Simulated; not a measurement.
An input:

```yaml
crystal:
  lattice:
    - [-1.9140021266, 1.914194831, 1.3532681022]
    - [1.914194831, -1.9140021266, 1.3532681022]
    - [3.2208990239, 3.2208990239, -1.3529151639]
  atoms:
    - { symbol: W, position: [4.15486e-05, 0.9999584514, 1.0] }
    - { symbol: W, position: [0.7499584514, 0.2500415486, 0.5] }
hamiltonian:
  xc: rpbe
  pseudopotentials:
    kind: paw
    paw:
      W: "pseudopotentials/W.paw"
basis:
  ecutwfc: 420
  fft_grid_basis: typed
kpoints:
  mp_grid: { grid: [22, 22, 11], shift: [0, 0, 0] }
magnetization:
  spin_polarized: false
scf:
  occupations: { method: fermi_dirac, width: 0.1 }
```

Output

```
Engine: dft, x86_64-unknown-linux-gnu
Pseudopotentials: kind: paw
Pseudopotential: W, paw, valence charge 14, recommended cutoff 420 eV (normal) 
Functional definition: RPBE
  parameter kappa = 0.804
  parameter beta = 0.06672455060314922
  exchange = rpbe_x(kappa = kappa, mu = beta*pi^2/3)
  correlation = pbe_c(beta = beta)
Crystal: 2 atoms, lattice volume = 33.373 Å³
Basis set: ecut = 420 eV, 651 PW (Γ)
Bands: 18, of which v1, the nominal top of the filled ones, is band 14 counted from 1 (13 counted from 0)
Symmetry: 4 space group operations
Space group: C2/c (ITA 15), of the structure as read, at distance tolerance 3.2e-5 Å
k-points: 1398 of 5324
Non-local potential: W, projectors of the file, l = 0: 3, l = 1: 2, l = 2: 2, l = 3: 1
PAW form: soft (Blöchl's): semilocal exchange-correlation on the pseudo side does not see the compensation charge
PAW frozen core: W, regenerated for the run's functional, and the local potential with it (the file was generated under x = pbe(κ = 0.804, μ = 0.2195149727645171), c = pbe(β = 0.06672455060314922))
PAW one-centre angular grid: W, 590 points (default); XC on 64 Gauss nodes
Initial density: superposition of atomic densities (neutral atoms: chi_scale 0, normalization atom), corrected by the library's trained network
Initial wavefunctions: pseudopotential atomic-orbital guess
Functional: x = rpbe, c = pbe(β = 0.06672455060314922)
SCF iter   1: F=—  HF=-20794.558535 eV  |F-HF|=—  |Δ(HF+E_count)|=         —  Δρ=5.67e-3  dr2=3.70e-3  ethr=1.77e-3  ⟨swp⟩=5.0  Hψ=103129  notcnv=0
SCF iter   2: F=—  HF=-20794.559560 eV  |F-HF|=—  |Δ(HF+E_count)|=   1.03e-3  Δρ=3.36e-3  dr2=1.35e-3  ethr=1.32e-5  ⟨swp⟩=2.0  Hψ=43384  notcnv=0
SCF iter   3: F=—  HF=-20794.559749 eV  |F-HF|=—  |Δ(HF+E_count)|=   1.89e-4  Δρ=2.42e-4  dr2=1.21e-5  ethr=4.82e-6  ⟨swp⟩=2.1  Hψ=33678  notcnv=0
SCF iter   4: F=—  HF=-20794.559747 eV  |F-HF|=—  |Δ(HF+E_count)|=   1.74e-6  Δρ=6.30e-5  dr2=4.72e-7  ethr=4.32e-8  ⟨swp⟩=2.0  Hψ=42181  notcnv=0
iter 5 did not close the SCF: its close was put off for the readings that it lacked (scf_convergence_deferred on its scf_iter line)
SCF iter   5: F=-20794.559748 eV  HF=-20794.559748 eV  |F-HF|=1.58e-8  |Δ(HF+E_count)|=   1.51e-7  Δρ=1.36e-5  dr2=1.84e-8  ethr=1.68e-9  ⟨swp⟩=2.0  Hψ=33732  notcnv=0
SCF iter   6: F=-20794.559748 eV  HF=-20794.559748 eV  |F-HF|=5.38e-10  |Δ(HF+E_count)|=   1.81e-8  Δρ=2.43e-6  dr2=1.21e-9  ethr=6.57e-11  ⟨swp⟩=1.0  Hψ=70773  notcnv=0
SCF 1 converged in 6 iterations: F = -20794.559748 eV  dr2 = 1.21e-9
SCF converged after 6 iterations
Free energy (F): -20794.559748 eV
Harris-Foulkes:  -20794.559748 eV  (|F-HF|=5.38e-10)
Internal energy: -20794.524557 eV  (E = F + TS)
E sigma→0 (E₀):  -20794.542152 eV
Entropy (-TS):   -0.035190 eV (-17.595 meV/atom)
Fermi energy:    21.130720 eV
--- Per-component energies (eV) ---
  E_band       = -194.672860
  E_kinetic    = 897.344206
  E_local      = -1280.360023  (includes V_loc(G=0)·N_el)
  E_nonlocal   = -0.371884
  E_hartree    = 456.298055
  E_xc         = -533.392418
  E_vxc        = -475.801585  (∫ρ·V_xc dr)
  E_paw        = -17149.676403  (= ΣΔE_a)
  E_vpaw       = -248.078425  (= ΣTr[D̂ρ^β])
  E_aug_tail   = -0.000126  (compensation charges beyond the density's cutoff)
  E_ewald      = -3184.330816
  E_core_change = -0.035149  (= ΣΔE_core)
  E_smearing   = -0.035190  (= −TS)
  E_closure    = 0.000000  (closes the sum)
  Σ components = -20794.559748   (vs F -20794.559748, Δ=0.00e0)
```

Run time: the run behind this (2 atoms in its input) took 18 s (wall time) on 2 threads of Intel Xeon Platinum 8259CL (Skylake/Cascade Lake). The host was shared with other jobs. The program was a development build.
